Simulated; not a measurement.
Method: DFT PBE, scalar-relativistic, plane waves, PAW, and for the lanthanide a 4f-in-core norm-conserving potential. Settings: cutoff 660 eV, Γ-centred meshes spaced at most about 0.3 Å⁻¹, and about 0.25 Å⁻¹ or finer for metals (2π included), Gaussian smearing. No spin polarisation.

These are static total energies at zero pressure.

Task: Which of these relaxed structures of NdC2 is the lowest in energy?
1.

```cif
data_structure
_symmetry_space_group_name_H-M 'Immm'
_symmetry_Int_Tables_number 71
_cell_length_a 3.9169
_cell_length_b 4.8007
_cell_length_c 5.2798
_cell_angle_alpha 90.000
_cell_angle_beta 90.000
_cell_angle_gamma 90.000
_cell_volume 99.28
loop_
_atom_site_label
_atom_site_type_symbol
_atom_site_symmetry_multiplicity
_atom_site_Wyckoff_symbol
_atom_site_fract_x
_atom_site_fract_y
_atom_site_fract_z
_atom_site_occupancy
Nd1 Nd 2 a 0.00000 0.00000 0.00000 1
C1 C 4 h 0.00000 0.13502 0.50000 1
```

2.

```cif
data_structure
_symmetry_space_group_name_H-M 'I4/mmm'
_symmetry_Int_Tables_number 139
_cell_length_a 3.8409
_cell_length_b 3.8409
_cell_length_c 6.4585
_cell_angle_alpha 90.000
_cell_angle_beta 90.000
_cell_angle_gamma 90.000
_cell_volume 95.28
loop_
_atom_site_label
_atom_site_type_symbol
_atom_site_symmetry_multiplicity
_atom_site_Wyckoff_symbol
_atom_site_fract_x
_atom_site_fract_y
_atom_site_fract_z
_atom_site_occupancy
Nd1 Nd 2 a 0.00000 0.00000 0.00000 1
C1 C 4 e 0.50000 0.50000 0.10032 1
```

3.

```cif
data_structure
_symmetry_space_group_name_H-M 'Cmmm'
_symmetry_Int_Tables_number 65
_cell_length_a 4.6147
_cell_length_b 5.6194
_cell_length_c 3.3355
_cell_angle_alpha 90.000
_cell_angle_beta 90.000
_cell_angle_gamma 90.000
_cell_volume 86.50
loop_
_atom_site_label
_atom_site_type_symbol
_atom_site_symmetry_multiplicity
_atom_site_Wyckoff_symbol
_atom_site_fract_x
_atom_site_fract_y
_atom_site_fract_z
_atom_site_occupancy
Nd1 Nd 2 b 0.50000 0.00000 0.00000 1
C1 C 4 j 0.50000 0.38503 0.50000 1
```

Result: 2. The next of these, cell 1, lies 72 meV/atom higher. Forms: cell 2 CaC2 type, I4/mmm; cell 1 Immm; cell 3 Cmmm. Counting C atoms around Nd (those within 1.25 times the shortest such distance or 1.15 times the sum of covalent radii, 1.27 where that leaves under three): cell 2 has Nd 10; cell 1 has Nd 8; cell 3 has Nd 12. Cell 2 holds C–C pairs (shortest 1.30 Å); cell 1 holds C–C pairs (shortest 1.30 Å); cell 3 holds C–C pairs (shortest 1.29 Å). Origin: cell 1 and cell 3, invented; cell 2, invented, matching a COD cell.

In I4/mmm, Immm, Cmmm an odd number of valence electrons (the lanthanide is held trivalent, its 4f shell in the core) allows no gap without spin; another valence of the lanthanide, a larger cell or a magnetic state could open one. Cells relaxed within their symmetry can be saddle points. Some candidate types were left out of the draw beforehand, so a known form may be missing.

The lanthanide is trivalent by construction, without f bands, f moments or other valences.
